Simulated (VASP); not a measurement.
CuS:

```
CELL_PARAMETERS angstrom
3.43555 0.00000 0.00000
-1.71777 2.97527 0.00000
0.00000 0.00000 3.35293
ATOMIC_POSITIONS crystal
Cu 0.00000 0.00000 0.00000
S 0.66667 0.33333 0.50000
```

Measurements of this composition are mostly on another form, of space group No. 194.

Base run:

- Program: VASP 6.6.1
- Functional: r2SCAN
- Potentials or basis: VASP PAW PBE potentials, release 64 (Cu, S)
- Cutoff: 520 eV
- k mesh: 6 × 6 × 6
- Occupations: gaussian, width 0.05 eV
- Spin: no spin polarisation
- Hubbard terms: Cu d U = 5 eV

Its results: band gap on the k mesh none (metal or under the smearing width); pressure -10.5 GPa.

Q: The run is repeated on the same cell with these changes: spin from no spin polarisation to collinear spin, random start; further incar settings from ALGO = Normal; EDIFF = 1e-06 to ALGO = Normal; EDIFF = 1e-07; NBANDS = 20. What comes out?

A: Band gap on the k mesh none (metal or under the smearing width); pressure -10.5 GPa; net moment 0.25 μB per cell; site moments Cu +0.07; S +0.13 μB.

Caveats: the PAW data sets were made with another functional, which shifts forces and pressure a little; U without spin polarisation on a metal has little footing (some runs).

Cost: of two timed runs behind this (r2SCAN+U single point; inputs of 2 atoms), the shorter took 48 s of wall time and the longer 1.9 min, on one MPI rank of Intel Xeon 6975P-C (Granite Rapids). Launch command: `mpirun -np 1 vasp_std > vasp.out`. The hosts were shared with other jobs.
